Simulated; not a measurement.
Method: DFT PBE, scalar-relativistic, plane waves, PAW. Settings: cutoff 420 eV, Γ-centred meshes spaced at most about 0.3 Å⁻¹, and about 0.25 Å⁻¹ or finer for metals (2π included), Gaussian smearing. No spin polarisation.

These are static total energies at zero pressure.

Task: Order these relaxed structures of Sc3GaN4 by energy, lowest first, with the energy over the lowest of them.
A.

```cif
data_structure
_symmetry_space_group_name_H-M 'Pmmm'
_symmetry_Int_Tables_number 47
_cell_length_a 3.1553
_cell_length_b 4.4995
_cell_length_c 6.2590
_cell_angle_alpha 90.000
_cell_angle_beta 90.000
_cell_angle_gamma 90.000
_cell_volume 88.86
loop_
_atom_site_label
_atom_site_type_symbol
_atom_site_symmetry_multiplicity
_atom_site_Wyckoff_symbol
_atom_site_fract_x
_atom_site_fract_y
_atom_site_fract_z
_atom_site_occupancy
Sc1 Sc 1 a 0.00000 0.00000 0.00000 1
Sc2 Sc 2 t 0.50000 0.50000 0.25450 1
Ga1 Ga 1 c 0.00000 0.00000 0.50000 1
N1 N 1 e 0.00000 0.50000 0.00000 1
N2 N 2 s 0.50000 0.00000 0.25586 1
N3 N 1 g 0.00000 0.50000 0.50000 1
```

B.

```cif
data_structure
_symmetry_space_group_name_H-M 'P-43m'
_symmetry_Int_Tables_number 215
_cell_length_a 4.8087
_cell_length_b 4.8087
_cell_length_c 4.8087
_cell_angle_alpha 90.000
_cell_angle_beta 90.000
_cell_angle_gamma 90.000
_cell_volume 111.20
loop_
_atom_site_label
_atom_site_type_symbol
_atom_site_symmetry_multiplicity
_atom_site_Wyckoff_symbol
_atom_site_fract_x
_atom_site_fract_y
_atom_site_fract_z
_atom_site_occupancy
Sc1 Sc 3 d 0.00000 0.00000 0.50000 1
Ga1 Ga 1 b 0.50000 0.50000 0.50000 1
N1 N 4 e 0.25692 0.25692 0.25692 1
```

C.

```cif
data_structure
_symmetry_space_group_name_H-M 'Pm-3m'
_symmetry_Int_Tables_number 221
_cell_length_a 4.4703
_cell_length_b 4.4703
_cell_length_c 4.4703
_cell_angle_alpha 90.000
_cell_angle_beta 90.000
_cell_angle_gamma 90.000
_cell_volume 89.33
loop_
_atom_site_label
_atom_site_type_symbol
_atom_site_symmetry_multiplicity
_atom_site_Wyckoff_symbol
_atom_site_fract_x
_atom_site_fract_y
_atom_site_fract_z
_atom_site_occupancy
Sc1 Sc 3 c 0.50000 0.00000 0.50000 1
Ga1 Ga 1 a 0.00000 0.00000 0.00000 1
N1 N 1 b 0.50000 0.50000 0.50000 1
N2 N 3 d 0.00000 0.50000 0.00000 1
```

Result: A (0 meV/atom), C (14 meV/atom), B (129 meV/atom). Forms: A Pmmm; C Pm-3m; B P-43m. Counting N atoms around Ga and Sc (those within 1.25 times the shortest such distance or 1.15 times the sum of covalent radii): A has Sc 6, Ga 6; C has Sc 6, Ga 6; B has Sc 4, Ga 4. All come from invented guesses. Shaken at random and relaxed again, A came back.

For metals, differences of a few meV/atom aren't resolved. Cells without such a test can be saddle points. Some structure types and database cells were kept out of the candidates from the start, so a known form may be missing.
